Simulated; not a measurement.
# Sn2Pt: settings compared

Launch command:

```bash
dft run input.yaml --threads 1 --pin off --max-ram 2560MiB --backend cpu --events-out ev --progress --plain --runs-dir out
```

input.yaml:

```yaml
crystal:
  lattice:
    - [-6.68871687, 3.30576614, 3.30744715]
    - [3.36837926, 0.03431778, 3.32117102]
    - [3.3805377, 3.35596634, 0.02215934]
  atoms:
    - { symbol: Pt, position: [0.990592, 0.026526, 0.016448] }
    - { symbol: Pt, position: [0.496338, 0.50045, 0.496563] }
    - { symbol: Sn, position: [0.117377, 0.396543, 0.352894] }
    - { symbol: Sn, position: [0.618255, 0.891517, 0.866649] }
    - { symbol: Sn, position: [0.366764, 0.166422, 0.082427] }
    - { symbol: Sn, position: [0.873336, 0.624472, 0.642644] }
kpoints:
  mp_grid: { grid: [3, 5, 5], shift: [0.5, 0.5, 0.0] }
magnetization:
  spin_polarized: false
scf:
  occupations: { method: fermi_dirac }
hamiltonian:
  pseudopotentials: { kind: paw }
  xc: r2scan
basis:
  ecutwfc: 500
output:
  forces: true
  stress: true
  eigenvalues: true
```

Origin of the cell: a known structure type with other elements, at an estimated volume, so it need not be a known compound.

The smearing width isn't typed, so it takes its default of 0.1 eV.

Output of this run (shortened):

```
Pseudopotentials: kind: paw
Pseudopotential: Pt, paw, valence charge 18, recommended cutoff 500 eV (meta_gga), Pt.paw
Pseudopotential: Sn, paw, valence charge 14, recommended cutoff 500 eV (meta_gga), Sn.paw
Functional definition: r2SCAN
  exchange = r2scan_x(k0 = k0, k1 = k1, a1 = a1)
  correlation = r2scan_c
Crystal: 6 atoms, lattice volume = 148.418 Å³
Basis set: ecut = 500 eV, 3769 PW (Γ), exchange–correlation on 240×144×144 points (64 copies of the dense FFT grid, shifted against one another)
Bands: 56, of which v1, the nominal top of the filled ones, is band 46 counted from 1 (45 counted from 0)
Symmetry: 1 space group operations
Space group: P1 (ITA 1), of the structure as read, at distance tolerance 5.3e-5 Å
[… 7 lines left out …]
Initial density: superposition of atomic densities (neutral atoms: chi_scale 0, normalization atom), corrected by the library's trained network
Functional: x = r2scan, c = r2scan; τ floored in thin density (d = 2e-4 eV/Å³)
SCF iter   1: F=—  HF=-49230.420913 eV  Δρ=1.27e-2  dr2=4.14e-1  dr2_τ=4.49e-2  defer=33
SCF iter   2: F=—  HF=-49230.419115 eV  Δρ=1.12e-2  dr2=2.59e-1  dr2_τ=6.24e-2  defer=59
SCF iter   3: F=—  HF=-49230.371556 eV  Δρ=1.28e-3  dr2=3.65e-3  dr2_τ=4.05e-4  defer=59
SCF iter   4: F=—  HF=-49230.370986 eV  Δρ=2.26e-4  dr2=1.09e-4  dr2_τ=9.48e-6  defer=57
SCF iter   5: F=—  HF=-49230.370970 eV  Δρ=7.81e-5  dr2=1.36e-5  dr2_τ=1.12e-6  defer=57
SCF iter   6: F=—  HF=-49230.370872 eV  Δρ=1.98e-5  dr2=5.00e-7  dr2_τ=2.36e-8  defer=57
SCF iter   7: F=-49230.370873 eV  HF=-49230.370873 eV  Δρ=5.80e-6  dr2=8.25e-8  dr2_τ=4.52e-9
SCF 1 converged in 7 iterations: F = -49230.370873 eV  dr2 = 8.25e-8
SCF converged after 7 iterations
Free energy (F): -49230.370873 eV
Harris-Foulkes:  -49230.370873 eV  (|F-HF|=2.49e-8)
Internal energy: -49230.306103 eV  (E = F + TS)
E sigma→0 (E₀):  -49230.338488 eV
Entropy (-TS):   -0.064769 eV (-10.795 meV/atom)
Fermi energy:    12.382867 eV
--- Per-component energies (eV) ---
  E_band       = -966.250591
  E_kinetic    = 2017.259812
  E_local      = -8193.817643  (includes V_loc(G=0)·N_el)
  E_nonlocal   = 272.277217
  E_hartree    = 4009.066341
  E_xc         = -1996.209879
  E_vxc        = -1091.205574  (∫ρ·V_xc dr)
  E_paw        = -35602.125031  (= ΣΔE_a)
  E_vpaw       = -2059.515582  (= ΣTr[D̂ρ^β])
  E_aug_tail   = 0.000298  (compensation charges beyond the density's cutoff)
  E_vtau       = 70.615014  (kinetic-family band-sum trace: ∫τ·v_τ [+ j·A + Jᵃ·Aᵃ] dr)
  E_ewald      = -9739.235509
  E_core_change = 2.478291  (= ΣΔE_core)
  E_smearing   = -0.064769  (= −TS)
  Σ components = -49230.370873   (vs F -49230.370873, Δ=0.00e0)
--- Forces (eV/Å), atoms counted from 1 ---
  atom   1  Pt    -0.578707    -0.109987    -0.320732
  atom   2  Pt    -0.000492    -0.345841     0.330140
  atom   3  Sn     0.253436     0.430944     0.112451
  atom   4  Sn    -0.134610     0.091291    -0.191572
  atom   5  Sn     0.123257     0.458423    -0.287862
  atom   6  Sn     0.337131    -0.524930     0.357642
  max |Σ_I F_I| component: 1.01e-4 eV/Å
--- Stress (GPa, compression-positive) ---
       -7.229412      -0.050711       0.123930
       -0.050711      -6.151029      -0.265442
        0.123930      -0.265441      -6.173224
  P = ⅓ Tr σ = -6.5179 GPa (-65.179 kbar)
```

The same input was run again with these changes:

1. `kpoints.mp_grid.grid` [3, 5, 5] → [2, 4, 4]; `scf.mixing.algorithm` default → msr1; `scf.mixing.beta` default → 0.1; `scf.mixing.ndim` default → 8
2. `scf.occupations.method` fermi_dirac → tetrahedron_uncorrected; `scf.lower_state_search` default → standard; `hamiltonian.dispersion` default → d3bjatm
3. `scf.convergence.dr2_threshold` default → 1.0e-11
4. `magnetization` { spin_polarized: false } → { spin_polarized: true, initial_magnetization: 7 }; `scf.max_iter` default → 60; typed moments: none

```csv
run,end,SCF iterations,P (GPa),max force component (eV/Å),moment (μB),ΔE(σ→0) (meV/atom)
base,converged,7,-6.52,0.579,–,0
1,converged,8,-6.28,0.559,–,10.69
2,converged,9,-7.59,0.534,–,–
3,converged,11,-6.52,0.579,–,0.00
4,converged,18,-6.52,0.579,0.00,0.00
```

Energies are compared only where functional, datasets, charge and starting cell are the same.

Not properties of the system: run 1 (too coarse or loose: `kpoints.mp_grid.grid` = [2, 4, 4]).

Caveats of the base run: no moments, though an odd count or open d shells may carry them; no spin-orbit coupling, though heavy elements are present; the k mesh is coarse if the cell is a metal.

Run 4: a starting moment was lost.

The base run took 55 s on 1 thread of Intel(R) Xeon(R) Platinum 8375C CPU @ 2.90GHz (Ice Lake), with other jobs on the host, peak memory 0.86 GiB, from the program's own first density.
